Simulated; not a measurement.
# CdCl2: the cost of one run

Program: an electronic-structure code. Level of theory: DFT LDA, scalar-relativistic, plane waves, PAW. These are calculated values, not measurements.

## Step 1: The starting structure

The structure is trigonal, space group R-3m (No. 166). Conventional cell: a = 3.853 Å, b = 3.853 Å, c = 17.458 Å, α = 90.00°, β = 90.00°, γ = 120.00°. Cd (site symmetry -3m) is surrounded by 6 Cl at 2.66 Å. Cl (site symmetry 3m) is surrounded by 3 Cd at 2.66 Å.

As a file:

```xyz
3
Lattice="1.9267 1.1124 5.8192 -1.9267 1.1124 5.8192 0.0000 -2.2248 5.8192" Properties=species:S:1:pos:R:3 pbc="T T T"
Cd    0.0000    0.0000    0.0000
Cl    0.0000    0.0000   13.0932
Cl    0.0000    0.0000    4.3644
```

Source of the structure: the Crystallography Open Database.

## Step 2: Quick check of gap, pressure and forces

Input file input.yaml:

```yaml
crystal:
  lattice:
    - [1.9267278752, 1.1123968574, 5.8192110649]
    - [-1.9267278752, 1.1123968574, 5.8192110649]
    - [0.0, -2.2247937148, 5.8192110649]
  atoms:
    - { symbol: Cd, position: [0.0, 0.0, 0.0] }
    - { symbol: Cl, position: [0.75, 0.75, 0.75] }
    - { symbol: Cl, position: [0.25, 0.25, 0.25] }
basis:
  ecutwfc: 420
kpoints:
  mp_grid: { grid: [6, 6, 6] }
hamiltonian:
  xc: lda
scf:
  occupations: { method: gaussian, width: 0.1 }
output:
  forces: true
  stress: true
  eigenvalues: true
```

Q: Estimate wall time and peak memory on 1 thread of an x86-64 CPU, shared host.

About 1.8 s, with a peak of 0.38 GiB.
